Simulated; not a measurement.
## Stretching the linear As chain

Aim: how do moment and conductance of the linear As chain follow its length?

Method: DFT RPBE, plane waves, PAW; relaxation of a chain's period, in the first sound run; inputs show where later runs differ.

## Step 1: Set-up

The cell holds 1 atom: 1 As. Cell: a = 7.500 Å, b = 7.500 Å, c = 2.213 Å, α = 90.0°, β = 90.0°, γ = 90.0°. Vacuum lies along a and b. The structure's axis is c.

## Step 2: The relaxed wire

Band widths follow the bond lengths, so the chain is relaxed first. The atoms and the third cell vector are free; the box across stays fixed as vacuum. Moments are seeded so that a magnetic state can form if it lies lower. A Fermi-Dirac smearing is set since the result may be a metal. The pressure printed is a third of the stress's trace over the whole box, vacuum included; only the stress along the axis is relaxed.

The input, input.yaml:

```yaml
crystal:
  lattice:
    - [7.5, 0.0, 0.0]
    - [0.0, 7.5, 0.0]
    - [0.0, 0.0, 2.2134]
  atoms:
    - { symbol: As, position: [0.5, 0.5, 0.0], spin: 0.3 }
magnetization:
  spin_polarized: true
kpoints:
  mp_grid: { grid: [1, 1, 37] }
scf:
  occupations: { method: fermi_dirac, width: 0.05 }
hamiltonian:
  xc: rpbe
relax:
  cell: { fix: [a, b, alpha, beta, gamma] }
  max_steps: 60
```

Launch:

```bash
$ dft run input.yaml --threads 4 --pin off --max-ram 8192MiB --backend cpu --events-out ev --progress --plain --runs-dir out
```

Numbers of over 12 decimals in the logs are rounded to 6 here.

Output:

```text
Engine: dft, aarch64-unknown-linux-gnu
Pseudopotentials: kind: paw
Pseudopotential: As, paw, valence charge 15, recommended cutoff 420 eV (normal), As.paw
Functional definition: RPBE
  parameter kappa = 0.804
  parameter beta = 0.066725
  exchange = rpbe_x(kappa = kappa, mu = beta*pi^2/3)
  correlation = pbe_c(beta = beta)
Crystal: 1 atoms, lattice volume = 124.504 Å³
Basis set: ecut = 420 eV, 2463 PW (Γ), exchange–correlation on 108×108×30 points (8 copies of the dense FFT grid, shifted against one another)
Bands: 12, of which v1, the nominal top of the filled ones, is band 8 counted from 1 (7 counted from 0)
Symmetry: 16 space group operations
Space group: P4/mmm (ITA 123), of the structure as read, at distance tolerance 5.0e-5 Å
Magnetic group: BNS 123.339 (UNI 999), of the structure as read, at distance tolerance 5.0e-5 Å
k-points: 19 of 37
Non-local potential: As, projectors of the file, l = 0: 2, l = 1: 2, l = 2: 3, l = 3: 1
PAW form: soft (Blöchl's): semilocal exchange-correlation on the pseudo side does not see the compensation charge
PAW frozen core: As, regenerated for the run's functional, and the local potential with it (the file was generated under x = pbe(κ = 0.804, μ = 0.219515), c = pbe(β = 0.066725))
PAW one-centre angular grid: As, 590 points (default); XC on 64 Gauss nodes
Initial density: superposition of atomic densities (neutral atoms: chi_scale 0, normalization atom)
Starting moments: Σ|m| = 0.3 μB on 1 of 1 site
Initial wavefunctions: pseudopotential atomic-orbital guess
Functional: x = rpbe, c = pbe(β = 0.066725)
iter 1 solved again at ethr=7.29e-4 eV; its pass at ethr=3.10e-3 eV (dr2=1.09e-1 eV) is discarded
SCF iter   1: F=—  HF=-4860.957978 eV  |F-HF|=—  |Δ(HF+E_count)|=         —  Δρ=1.06e-2 (↑1.06e-2 ↓1.04e-2)  dr2=1.11e-1  dr2_m=1.11e-1  M=0.047 μB ∫|m|=0.047 μB  β_m=0.30  ethr=7.29e-4  ⟨swp⟩=1.0  Hψ=3596  notcnv=0
preconditioner: auto → LDOS  [metal: Δε(μ)=0.104 eV  Ē_g=10.086 eV  σ=0.050 eV  W_gap=0.44  n_scr=20 (ndim 8)  ℏωp=6.8 eV  f_vac=0.683  D(μ)=0.81/eV (n_scr^D=4)]
spin=Collinear: LDOS preconditioning applied to the charge; magnetization (m = ρ↑ − ρ↓) channel mixes plain (no charge-response kernel on spin).
SCF iter   2: F=—  HF=-4860.942424 eV  |F-HF|=—  |Δ(HF+E_count)|=   1.56e-2  Δρ=7.46e-3 (↑7.46e-3 ↓7.29e-3)  dr2=5.32e-2  dr2_m=5.49e-2  M=0.040 μB ∫|m|=0.041 μB  β_m=0.30  ethr=7.29e-4  ⟨swp⟩=2.0  Hψ=601  notcnv=0
SCF iter   3: F=—  HF=-4860.928092 eV  |F-HF|=—  |Δ(HF+E_count)|=   1.43e-2  Δρ=4.96e-3 (↑4.96e-3 ↓4.90e-3)  dr2=1.93e-3  dr2_m=2.72e-2  M=0.035 μB ∫|m|=0.035 μB  β_m=0.30  ethr=3.55e-4  ⟨swp⟩=2.9  Hψ=807  notcnv=0
SCF iter   4: F=—  HF=-4860.930772 eV  |F-HF|=—  |Δ(HF+E_count)|=   2.68e-3  Δρ=3.49e-3 (↑3.42e-3 ↓3.49e-3)  dr2=8.95e-4  dr2_m=1.35e-2  M=0.030 μB ∫|m|=0.030 μB  β_m=0.30  ethr=1.29e-5  ⟨swp⟩=2.6  Hψ=803  notcnv=0
SCF iter   5: F=—  HF=-4860.932181 eV  |F-HF|=—  |Δ(HF+E_count)|=   1.41e-3  Δρ=2.48e-3 (↑2.37e-3 ↓2.48e-3)  dr2=5.49e-5  dr2_m=6.71e-3  M=0.025 μB ∫|m|=0.025 μB  β_m=0.30  ethr=5.97e-6  ⟨swp⟩=2.0  Hψ=722  notcnv=0
SCF iter   6: F=—  HF=-4860.932697 eV  |F-HF|=—  |Δ(HF+E_count)|=   5.17e-4  Δρ=1.71e-3 (↑1.71e-3 ↓1.71e-3)  dr2=4.52e-6  dr2_m=3.35e-3  M=0.022 μB ∫|m|=0.022 μB  β_m=0.30  ethr=3.66e-7  ⟨swp⟩=2.0  Hψ=744  notcnv=0
SCF iter   7: F=—  HF=-4860.932984 eV  |F-HF|=—  |Δ(HF+E_count)|=   2.87e-4  Δρ=1.22e-3 (↑1.22e-3 ↓1.21e-3)  dr2=7.61e-7  dr2_m=1.67e-3  M=0.019 μB ∫|m|=0.019 μB  β_m=0.30  ethr=3.01e-8  ⟨swp⟩=2.0  Hψ=659  notcnv=0
Mixer restart at iter 7: flushing history
spin-set hold released at iteration 7 (site moments contracting): the magnetisation degrees of freedom join the quasi-Newton model from the next iteration; the mixer history was flushed
SCF iter   8: F=—  HF=-4860.933137 eV  |F-HF|=—  |Δ(HF+E_count)|=   1.53e-4  Δρ=8.59e-4 (↑8.59e-4 ↓8.57e-4)  dr2=5.03e-7  dr2_m=8.40e-4  M=0.016 μB ∫|m|=0.016 μB  β_m=0.65  ethr=5.07e-9  ⟨swp⟩=2.0  Hψ=650  notcnv=0
SCF iter   9: F=—  HF=-4860.933343 eV  |F-HF|=—  |Δ(HF+E_count)|=   2.06e-4  Δρ=6.69e-5 (↑6.29e-5 ↓6.69e-5)  dr2=4.23e-8  dr2_m=4.79e-6  M=0.007 μB ∫|m|=0.007 μB  β_m=0.82  ethr=3.36e-9  ⟨swp⟩=2.8  Hψ=812  notcnv=0
SCF iter  10: F=—  HF=-4860.933369 eV  |F-HF|=—  |Δ(HF+E_count)|=   2.60e-5  Δρ=3.85e-5 (↑3.79e-5 ↓3.85e-5)  dr2=3.19e-8  dr2_m=1.66e-6  M=0.004 μB ∫|m|=0.004 μB  β_m=0.91  ethr=2.82e-10  ⟨swp⟩=5.0  Hψ=1552  notcnv=0
SCF iter  11: F=—  HF=-4860.933376 eV  |F-HF|=—  |Δ(HF+E_count)|=   6.97e-6  Δρ=1.23e-5 (↑1.15e-5 ↓1.23e-5)  dr2=7.28e-8  dr2_m=1.42e-7  M=0.001 μB ∫|m|=0.001 μB  β_m=0.77  ethr=2.13e-10  ⟨swp⟩=5.0  Hψ=1559  notcnv=0
SCF iter  12: F=—  HF=-4860.933376 eV  |F-HF|=—  |Δ(HF+E_count)|=   3.41e-7  Δρ=2.50e-6 (↑2.50e-6 ↓2.38e-6)  dr2=2.04e-10  dr2_m=6.72e-9  M=0.000 μB ∫|m|=0.000 μB  β_m=0.89  ethr=2.13e-10  ⟨swp⟩=4.6  Hψ=1482  notcnv=0
SCF iter  13: F=-4860.933376 eV  HF=-4860.933376 eV  |F-HF|=3.91e-11  |Δ(HF+E_count)|=   3.47e-8  Δρ=1.47e-7 (↑1.47e-7 ↓1.23e-7)  dr2=6.23e-11  dr2_m=1.24e-11  M=0.000 μB ∫|m|=0.000 μB  ethr=1.36e-12  ⟨swp⟩=4.0  Hψ=1264  notcnv=0
WARN: the starting moments were not kept: the SCF closed with an absolute magnetisation of 8.6e-6 μB, where they sum to 0.3 μB in size (1 site). That is at most 0.1 of that sum. Measured as dr2_m measures the in/out step, that magnetisation stands 9.3e-12 eV from none, at or under the dr2_threshold of 1.0e-7 eV: it is no larger than a step whose dr2_m would equal this threshold. The system may hold no moment; this SC [...]
SCF 1 converged in 13 iterations: F = -4860.933376 eV  dr2 = 6.23e-11
  greatest PAW one-centre occupation: 0.999 electrons in one spin orbital (limit 2), on the As atom at site 0 (counted from 0), in its partial waves of l = 2
relax step   1: F+E_penalty+E_count = -4860.93337630 eV  Δ(F+E_penalty+E_count) = +0.000e0 eV  max|allowed force component| = 0.000e0 eV/Å  Δτ_max = 0.0000 Å  P = +2.059 GPa  Ω = 124.504 Å³  fix = [a, b, alpha, beta, gamma]  reactions: a +0.128, b +0.128 GPa  (13 SCF iters, dr2 threshold 1.00e-7 eV, accepted)
Crystal: 1 atoms, lattice volume = 129.794 Å³
Basis set: ecut = 420 eV, 2527 PW (Γ), exchange–correlation on 108×108×30 points (8 copies of the dense FFT grid, shifted against one another)
Initial density: handed on by an earlier stage of this run
Starting moments: Σ|m| = 0.3 μB on 1 of 1 site; this step starts from the density that it was given
Initial wavefunctions: those handed on with the density
iter 1 solved again at ethr=6.97e-5 eV; its pass at ethr=3.10e-3 eV (dr2=1.05e-2 eV) is discarded
[...]
iter 7 did not close the SCF: its close was put off for a magnetic moment that had not settled (scf_convergence_deferred on its scf_iter line)
SCF iter   7: F=-4861.045852 eV  HF=-4861.045852 eV  |F-HF|=6.91e-11  |Δ(HF+E_count)|=  9.48e-10  Δρ=1.84e-7 (↑1.72e-7 ↓1.84e-7)  dr2=8.18e-12  dr2_m=3.65e-11  M=-0.000 μB ∫|m|=0.000 μB  β_m=0.96  ethr=1.20e-12  ⟨swp⟩=1.0  Hψ=1256  notcnv=0
SCF iter   8: F=-4861.045852 eV  HF=-4861.045852 eV  |F-HF|=3.64e-12  |Δ(HF+E_count)|=  1.55e-10  Δρ=2.17e-8 (↑2.17e-8 ↓1.71e-8)  dr2=1.31e-13  dr2_m=4.28e-13  M=-0.000 μB ∫|m|=0.000 μB  ethr=1.00e-12  ⟨swp⟩=1.0  Hψ=1241  notcnv=0
the starting moments were not kept: the SCF closed with an absolute magnetisation of 1.6e-6 μB, where they sum to 0.3 μB in size (1 site). That is at most 0.1 of that sum. Measured as dr2_m measures the in/out step, that magnetisation stands 3.4e-13 eV from none, at or under the dr2_threshold of 1.0e-7 eV: it is no larger than a step whose dr2_m would equal this threshold.
SCF 3 converged in 8 iterations: F = -4861.045852 eV  dr2 = 1.31e-13
relax step   3: F+E_penalty+E_count = -4861.04585181 eV  Δ(F+E_penalty+E_count) = -4.646e-3 eV  max|allowed force component| = 0.000e0 eV/Å  Δτ_max = 0.0000 Å  P = +0.237 GPa  Ω = 130.864 Å³  energy of the carried Pulay correction = -1.078e-4 eV  fix = [a, b, alpha, beta, gamma]  reactions: a +0.133, b +0.133 GPa  (8 SCF iters, dr2 threshold 1.00e-7 eV, accepted)
[...]
relax step   4: F+E_penalty+E_count = -4861.04751047 eV  Δ(F+E_penalty+E_count) = -1.659e-3 eV  max|allowed force component| = 0.000e0 eV/Å  Δτ_max = 0.0000 Å  P = +0.116 GPa  Ω = 131.901 Å³  energy of the carried Pulay correction = -1.247e-4 eV  fix = [a, b, alpha, beta, gamma]  reactions: a +0.133, b +0.133 GPa  (8 SCF iters, dr2 threshold 1.00e-7 eV, accepted)
[...]
relax step   5: F+E_penalty+E_count = -4861.04756531 eV  Δ(F+E_penalty+E_count) = -5.484e-5 eV  max|allowed force component| = 0.000e0 eV/Å  Δτ_max = 0.0000 Å  P = +0.083 GPa  Ω = 132.193 Å³  energy of the carried Pulay correction = -1.295e-4 eV  fix = [a, b, alpha, beta, gamma]  reactions: a +0.133, b +0.133 GPa  (7 SCF iters, dr2 threshold 1.69e-8 eV, accepted)
Basis set: ecut = 420 eV, 2583 PW (Γ), exchange–correlation on 108×108×32 points (8 copies of the dense FFT grid, shifted against one another)
Initial wavefunctions: pseudopotential atomic-orbital guess (no wavefunctions were taken with the density)
iter 1 solved again at ethr=5.49e-7 eV; its pass at ethr=3.10e-3 eV (dr2=8.24e-5 eV) is discarded
SCF iter   1: F=—  HF=-4861.047784 eV  |F-HF|=—  |Δ(HF+E_count)|=         —  Δρ=1.61e-5 (↑1.61e-5 ↓1.61e-5)  dr2=1.31e-7  dr2_m=5.17e-12  M=-0.000 μB ∫|m|=0.000 μB  β_m=0.30  ethr=5.49e-7  ⟨swp⟩=2.9  Hψ=3890  notcnv=0
eigensolver tolerance schedule: the retry pair's looser diagonalisation over-reported the residual by 627.43 of it (diagonalisation noise at 0.13 of the residual, at the tolerance the schedule requests for it); recorded, not acted on — ethr = c·dr2/N_el stays at c = 1.0e-1
preconditioner: auto → Resta (q_TF=auto, 1.898 Å⁻¹)  ε∞=1.5  [insulator: Δε(μ)=0.303 eV  Ē_g=10.759 eV  σ=0.050 eV  W_gap=0.55  n_scr=20 (ndim 8)  ℏωp=7.2 eV  f_vac=0.698  D(μ)=1.11/eV (n_scr^D=8)  ε∞_Penn≈1.5  vacuum switching on, ρ_ref=8.4e-3 e/Å³]
spin=Collinear: Resta preconditioning applied to the charge; magnetization (m = ρ↑ − ρ↓) channel mixes plain (no charge-response kernel on spin).
SCF iter   2: F=—  HF=-4861.047803 eV  |F-HF|=—  |Δ(HF+E_count)|=   1.89e-5  Δρ=1.16e-5 (↑1.16e-5 ↓1.16e-5)  dr2=7.61e-8  dr2_m=3.89e-12  M=-0.000 μB ∫|m|=0.000 μB  β_m=0.52  ethr=8.74e-10  ⟨swp⟩=2.2  Hψ=763  notcnv=0
SCF iter   3: F=—  HF=-4861.047815 eV  |F-HF|=—  |Δ(HF+E_count)|=   1.22e-5  Δρ=2.67e-6 (↑2.66e-6 ↓2.67e-6)  dr2=6.39e-9  dr2_m=1.35e-12  M=-0.000 μB ∫|m|=0.000 μB  β_m=0.55  ethr=5.07e-10  ⟨swp⟩=2.2  Hψ=750  notcnv=0
SCF iter   4: F=—  HF=-4861.047815 eV  |F-HF|=—  |Δ(HF+E_count)|=   1.25e-7  Δρ=5.61e-7 (↑5.45e-7 ↓5.61e-7)  dr2=5.11e-10  dr2_m=5.91e-13  M=-0.000 μB ∫|m|=0.000 μB  β_m=0.67  ethr=4.26e-11  ⟨swp⟩=2.0  Hψ=563  notcnv=0
SCF iter   5: F=-4861.047813 eV  HF=-4861.047813 eV  |F-HF|=3.24e-10  |Δ(HF+E_count)|=   2.07e-6  Δρ=5.47e-8 (↑5.47e-8 ↓5.02e-8)  dr2=9.93e-12  dr2_m=1.86e-13  M=-0.000 μB ∫|m|=0.000 μB  ethr=1.00e-12  ⟨swp⟩=4.2  Hψ=2085  notcnv=0
the starting moments were not kept: the SCF closed with an absolute magnetisation of 1.1e-6 μB, where they sum to 0.3 μB in size (1 site). That is at most 0.1 of that sum. Measured as dr2_m measures the in/out step, that magnetisation stands 2.3e-13 eV from none, at or under the dr2_threshold of 1.0e-11 eV: it is no larger than a step whose dr2_m would equal this threshold.
SCF 6 converged in 5 iterations: F = -4861.047813 eV  dr2 = 9.93e-12
relax step   6: F+E_penalty+E_count = -4861.04781275 eV  Δ(F+E_penalty+E_count) = -2.474e-4 eV  max|allowed force component| = 0.000e0 eV/Å  Δτ_max = 0.0000 Å  P = +0.086 GPa  Ω = 132.193 Å³  fix = [a, b, alpha, beta, gamma]  reactions: a +0.134, b +0.134 GPa  stress off target by 8.90e-3 GPa on what of the cell is left free  SCF on the basis re-selected at this cell (its energy is not comparable with the rows above)  (5 SCF iters)
basis re-selected at this cell: Δ(F+E_penalty+E_count) = -2.474e-4 eV, ΔP = +0.003 GPa vs the last step (what re-selecting the basis moved, of the pressure what is left beyond the Pulay correction that the steps carried, after the strain that the cell walked since its last selection, with what the two solves' SCF thresholds leave and, on support functions, any second-order correction that the steps lacked; it is no measure of the basis error at this ecutwfc). The dense FFT grid was sized anew with the basis: this SCF ran on 54×54×16 points, the steps before it on 54×54×15, so part of this shift can come from that change (see relax.cell in the input reference). [rest of the remark cut]
SCF converged after 5 iterations
Magnetization: -0.0000 μB (7.5000 up, 7.5000 down)
Absolute magnetization: 0.0000 μB (∫|ρ↑−ρ↓|, with the PAW one-centre terms)
Spin contamination: 0.0000 ħ² per cell (⟨S²⟩ above its minimum at these occupations)
Per-site moments (μB) at R_I (Å): [(-5.552210954268287e-7, 0.969418)]
Free energy (F): -4861.047813 eV
Harris-Foulkes:  -4861.047813 eV  (|F-HF|=3.24e-10)
Internal energy: -4861.039255 eV  (E = F + TS)
E sigma→0 (E₀):  -4861.043534 eV
Entropy (-TS):   -0.008558 eV (-8.558 meV/atom)
Fermi energy:    -2.603199 eV
--- Per-component energies (eV) ---
  E_band       = -420.174333
  E_kinetic    = 100.709552
  E_local      = -4002.661397  (includes V_loc(G=0)·N_el)
  E_nonlocal   = -672.371423
  E_hartree    = 1997.936776
  E_xc         = -77.889912
  E_vxc        = -76.991324  (∫ρ·V_xc dr)
  E_paw        = -1839.784684  (= ΣΔE_a)
  E_vpaw       = 235.266785  (= ΣTr[D̂ρ^β])
  E_aug_tail   = 0.000008  (compensation charges beyond the density's cutoff)
  E_ewald      = -366.744020
  E_core_change = -0.234155  (= ΣΔE_core)
  E_smearing   = -0.008558  (= −TS)
  E_closure    = -0.000000  (closes the sum)
  Σ components = -4861.047813   (vs F -4861.047813, Δ=0.00e0)
--- Forces (eV/Å), atoms counted from 1 ---
  atom   1  As    -0.00000000    -0.00000000     0.00000000
  max |Σ_I F_I| component: 1.01e-28 eV/Å
--- Stress (GPa, compression-positive) ---
        0.133896       0.000000       0.000000
        0.000000       0.133896       0.000000
        0.000000       0.000000      -0.008905
  P = ⅓ Tr σ = 0.0863 GPa (0.863 kbar)
--- Relaxed structure (5 steps of the walk, 5 accepted, 1 SCFs on fresh bases) ---
  F+E_penalty+E_count = -4861.04781275 eV   max|allowed force component| = 0.000e0 eV/Å   (the final SCF, on the basis selected at the relaxed cell)
  cell:  # Å, volume = 132.1933 Å³
    - [7.5, 0.0, 0.0]
    - [0.0, 7.5, 0.0]
    - [0.0, 0.0, 2.350104]
  atoms:
    - { symbol: As, position: [0.500000, 0.500000, 0.0] }
```

Elapsed: 6.7 s, on 4 threads of Arm Neoverse V2, shared host; peak memory 0.38 GiB; 23 s of CPU time.

Relaxation path:

```tsv
step	energy less that of the first step (eV)	largest force component (eV/Å)	pressure (GPa)	volume (Å³)
1	0.0000	0.0000	2.06	124.50
2	-0.1078	0.0000	0.42	129.79
3	-0.1125	0.0000	0.24	130.86
4	-0.1141	0.0000	0.12	131.90
5	-0.1142	0.0000	0.08	132.19
6*	-0.1144	0.0000	0.09	132.19
```

Relaxation steps marked * repeat the geometry before them on a plane-wave basis chosen anew for their cell, so energy and pressure can jump there.

```tsv
cell as run	before	after	change
c (Å)	2.213	2.350	+6.2 %
```

Final coordinates:

```cif
data_structure
_symmetry_space_group_name_H-M 'P 1'
_symmetry_Int_Tables_number 1
_cell_length_a 7.5000
_cell_length_b 7.5000
_cell_length_c 2.3501
_cell_angle_alpha 90.000
_cell_angle_beta 90.000
_cell_angle_gamma 90.000
_cell_volume 132.19
loop_
_atom_site_label
_atom_site_type_symbol
_atom_site_fract_x
_atom_site_fract_y
_atom_site_fract_z
_atom_site_occupancy
As1 As 0.50000 0.50000 0.00000 1
```

Numbers from this step:

- energy at zero smearing: -4861.0435 eV
- cell length along the wire: 2.350 Å

The cell's length comes to 2.350 Å with no moment.

## Step 3: The chain at a fixed length, period over the relaxed period 0.88, k-mesh 1×1×39

This step: DFT RPBE, plane waves, PAW; channels and complex bands of a perfect chain.

The period is set to 0.88 times the relaxed one: shorter bonds widen the bands.

The cell differs from the one that the last finished run ended in (c 2.350 → 2.068 Å).

input.yaml, the sections that differ from step 2:

```yaml
crystal:
  lattice:
    - [7.5, 0.0, 0.0]
    - [0.0, 7.5, 0.0]
    - [0.0, 0.0, 2.0680913215]
  atoms:
    - { symbol: As, position: [0.5, 0.5, 0.0], spin: 0.3 }
kpoints:
  mp_grid: { grid: [1, 1, 39] }
output:
  transmission:
    e_range: [-2, 2]
    de: 0.035
    kmesh: [1, 1]
    reduced_basis: true
    leads: [[0, 0]]
  stress: true
# magnetization, scf, hamiltonian: as in step 2
# relax: removed
```

Output:

```text
[...]
Crystal: 1 atoms, lattice volume = 116.330 Å³
Basis set: ecut = 420 eV, 2279 PW (Γ)
Bands: 12, of which v1, the nominal top of the filled ones, is band 8 counted from 1 (7 counted from 0)
Symmetry: 16 space group operations
[...]
k-points: 20 of 39
[...]
Starting moments: Σ|m| = 0.3 μB on 1 of 1 site
[...]
SCF iter  14: F=-4860.416405 eV  HF=-4860.416405 eV  |F-HF|=5.46e-12  |Δ(HF+E_count)|=  1.10e-10  Δρ=3.39e-8 (↑3.39e-8 ↓3.10e-8)  dr2=6.26e-12  dr2_m=3.31e-13  M=0.000 μB ∫|m|=0.000 μB  ethr=1.00e-12  ⟨swp⟩=2.1  Hψ=902  notcnv=0
SCF 1 converged in 14 iterations: F = -4860.416405 eV  dr2 = 6.26e-12
[...]
transmission: 6 of 36 steps passed
transmission: 9 of 36 steps passed
[...]
transmission: 36 of 36 steps passed
SCF converged after 14 iterations
Magnetization: 0.0000 μB (7.5000 up, 7.5000 down)
Absolute magnetization: 0.0000 μB (∫|ρ↑−ρ↓|, with the PAW one-centre terms)
[...]
Per-site moments (μB) at R_I (Å): [(2.011288658792162e-7, 0.853088)]
Free energy (F): -4860.416405 eV
[...]
Internal energy: -4860.409169 eV  (E = F + TS)
E sigma→0 (E₀):  -4860.412787 eV
Entropy (-TS):   -0.007237 eV (-7.237 meV/atom)
Fermi energy:    -1.957961 eV
[...]
--- Stress (GPa, compression-positive) ---
        0.120820       0.000000       0.000000
        0.000000       0.120820       0.000000
        0.000000       0.000000      14.941928
  P = ⅓ Tr σ = 5.0612 GPa (50.612 kbar)
--- Band table (eV; the first three rows and the last of 40) ---
  k-point 0 ↑: bands = [... 4 lower, -37.6730, -16.2395, -5.3951, -5.3951, 1.0566, 2.7645, 3.9377, 4.3240]
  k-point 1 ↑: bands = [... 4 lower, -37.6754, -16.2179, -5.3706, -5.3706, 1.0788, 2.7874, 3.9604, 4.3473]
  k-point 2 ↑: bands = [... 4 lower, -37.6824, -16.1528, -5.2971, -5.2971, 1.1453, 2.8563, 4.0287, 4.4171]
  k-point 19 ↓: bands = [... 4 lower, -37.5281, -8.6834, -6.3249, 1.8607, 1.8607, 5.9877, 5.9877, 9.3256]
--- Transmission ---
  basis      : 497 plane waves across, 3 finite elements along
  points     : 1, standing for a mesh of 1 x 1
  filling    : by the input's occupations and mesh, since the crystals that have channels conduct as metals do. If one of these is a semiconductor, that mesh has misplaced its level
  energies   : 115 from -2.000000 to 1.990000 eV about the Fermi level, 0.035000 eV apart; the leads are filled to 0.000000 eV, and channels, transmission and decay are at -0.005000 eV
  crystal 0  : As1, at the sites [0, 0], period 2.0681 Å: whole cells are its period
    offset         : up to 0.0000 Å between an atom of the period and one for which it stands
    filled         : 32.7 meV over the level at which it is neutral
    channels       : 3.000000e0 up, 3.000000e0 down
    conductance    : 4.1323e14 S/m² at 300 K; may be off by some 0.0 % by where its bands' edges are placed, 0.0 % from the distance to neutral
```

Elapsed: 16 s, on 4 threads; peak memory 0.43 GiB; 53 s of CPU time.

Reading the cycles: dr2 is the Hartree energy of the density residual (eV), the measure of convergence; HF is the Harris–Foulkes estimate of the energy, which meets the free energy F at convergence.

Numbers from this step:

| Item | Value |
| --- | --- |
| energy at zero smearing | -4860.4128 eV |
| channels at the energy nearest the Fermi level, spin up | 3 |
| channels at the energy nearest the Fermi level, spin down | 3 |
| conductance of the lead as this run defines it | 3.000 G₀ |
| band gap | 0 eV |

Open channels of the lead against energy, zero at the Fermi level:

```tsv
energy (eV)	spin up	spin down
-2.000	3	3
-1.895	3	3
-1.790	3	3
-1.685	3	3
-1.615	3	3
-1.510	3	3
-1.405	3	3
-1.300	3	3
-1.195	3	3
-1.090	3	3
-0.985	3	3
-0.915	3	3
-0.810	3	3
-0.705	3	3
-0.600	3	3
-0.495	3	3
-0.390	3	3
-0.285	3	3
-0.215	3	3
-0.110	3	3
-0.005	3	3
0.100	3	3
0.205	3	3
0.310	3	3
0.415	3	3
0.485	3	3
0.590	3	3
0.695	3	3
0.800	3	3
0.905	3	3
1.010	3	3
1.115	3	3
1.185	3	3
1.290	3	3
1.395	3	3
1.500	3	3
1.605	3	3
1.710	3	3
1.815	3	3
1.885	3	3
```

At the computed energy nearest the Fermi level there are 3 spin-up and 3 spin-down channels, and the thermal average gives 3.00 G₀.

(Part 1 of 2 ends here.)

[Logs are printed without paths, hosts, clocks, repeated set-up lines and the standing remarks that a program may print on its own settings, such as how far it seeks lower states.]

[Hosts, paths, dates, database ids (printed as entryN), source tags and the programs' standing remarks are cut or masked in the printed files.]
